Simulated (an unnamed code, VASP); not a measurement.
# One cell, several codes and potentials: AlPtAu

System: AlPtAu (cadmium iodide prototype, strained and with displaced atoms), 3 atoms in the cell.

```yaml
crystal:
  lattice:
    - [3.30336, 0.07159, -0.06550]
    - [-1.58968, 3.04111, 0.05478]
    - [-0.10697, 0.04154, 5.36352]
  atoms:
    - { symbol: Al, position: [0.46610, 0.26416, 0.31038] }
    - { symbol: Au, position: [0.75501, 0.90298, 0.56015] }
    - { symbol: Pt, position: [0.11573, 0.58121, 0.05659] }
```
Lattice in Å, positions in fractions of it.

All runs use PBE with spin–orbit coupling; k-mesh 3×3×1 Γ-centred; Fermi–Dirac smearing of 0.15 eV. VASP pressures are printed at a fixed basis; the unnamed code's pressures include its basis correction.

```
                            run  pressure (GPa)  Fz on Au2 (eV/Å)
Unnamed-code norm-conserving, 1143 eV           15.65             3.940
         VASP, Al/Au/Pt, 312 eV           15.09             3.945
         VASP, Al/Au/Pt, 680 eV           15.67             3.937
  unnamed hand-made PAW, 900 eV           15.56             3.934
```

(1) What does the all-electron calculation give for these quantities?

## Answers

(1) Unnamed-code all-electron LAPW: pressure 15.55 GPa, Fz on Au2 3.933 eV/Å. All forces:

```
atom  Fx (eV/Å)  Fy (eV/Å)  Fz (eV/Å)
 Al1     -0.754     -0.568     -1.937
 Au2      1.292     -0.305      3.933
 Pt3     -0.537      0.874     -1.995
```

The k-mesh is coarse, so these values belong to this mesh and can lie far from the converged ones. The elements were drawn onto a prototype; most such cells aren't known phases.

Launch command: `vasp_ncl`.
